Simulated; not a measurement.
Level of theory: DFT PBE, scalar-relativistic, plane waves, PAW. Settings: cutoff 420 eV, Γ-centred meshes spaced at most about 0.3 Å⁻¹, and about 0.25 Å⁻¹ or finer for metals (2π included), Gaussian smearing. No spin polarisation.

Temperature and zero-point effects are left out.

Two relaxed structures of Sn2H3Br:

1.

```cif
data_structure
_symmetry_space_group_name_H-M 'Pm'
_symmetry_Int_Tables_number 6
_cell_length_a 5.8094
_cell_length_b 4.8064
_cell_length_c 6.1299
_cell_angle_alpha 90.000
_cell_angle_beta 90.547
_cell_angle_gamma 90.000
_cell_volume 171.15
loop_
_atom_site_label
_atom_site_type_symbol
_atom_site_symmetry_multiplicity
_atom_site_Wyckoff_symbol
_atom_site_fract_x
_atom_site_fract_y
_atom_site_fract_z
_atom_site_occupancy
Sn1 Sn 1 a 0.03346 0.00000 0.94488 1
Sn2 Sn 1 b 0.28369 0.50000 0.00961 1
H1 H 1 a 0.81711 0.00000 0.13628 1
H2 H 1 a 0.90947 0.00000 0.68824 1
H3 H 1 b 0.55883 0.50000 0.90362 1
Br1 Br 1 b 0.38644 0.50000 0.41836 1
```

2.

```cif
data_structure
_symmetry_space_group_name_H-M 'P3m1'
_symmetry_Int_Tables_number 156
_cell_length_a 4.8195
_cell_length_b 4.8195
_cell_length_c 9.3965
_cell_angle_alpha 90.000
_cell_angle_beta 90.000
_cell_angle_gamma 120.000
_cell_volume 189.02
loop_
_atom_site_label
_atom_site_type_symbol
_atom_site_symmetry_multiplicity
_atom_site_Wyckoff_symbol
_atom_site_fract_x
_atom_site_fract_y
_atom_site_fract_z
_atom_site_occupancy
Sn1 Sn 1 c 0.66667 0.33333 0.11214 1
Sn2 Sn 1 b 0.33333 0.66667 0.03169 1
H1 H 1 c 0.66667 0.33333 0.29785 1
H2 H 1 a 0.00000 0.00000 0.44782 1
H3 H 1 a 0.00000 0.00000 0.52774 1
Br1 Br 1 b 0.33333 0.66667 0.76275 1
```

Question: Which would you expect to be lower, and how large is the difference?

Answer: Cell 2 is lower, by 105 meV/atom. Cell 1 has space group Pm (No. 6), 28.5 Å³/atom and a gap of 1.48 eV on its mesh; cell 2 has space group P3m1 (No. 156), 31.5 Å³/atom and no gap. Counting Br or H atoms around Sn (for each partner element, those within 1.25 times its shortest distance or 1.15 times the sum of covalent radii, where it is the nearest in units of that sum or under 1.3), cell 1 has Sn 2 and cell 2 has Sn 1. Cell 2 holds H–H pairs as short as in free H₂ molecules (shortest 0.75 Å); in cell 1 the shortest H–H distance is 2.80 Å. Both come from invented guesses.

No dispersion correction is applied, so the spacing and binding between layers, chains or molecules are poorly described (Pm, P3m1), and this can change margins and order among such cells. Kohn–Sham gaps at this level usually fall short of measured ones. With hydrogen, zero-point motion can shift such differences by 10 meV/atom or more. Cells relaxed within their symmetry can be saddle points.
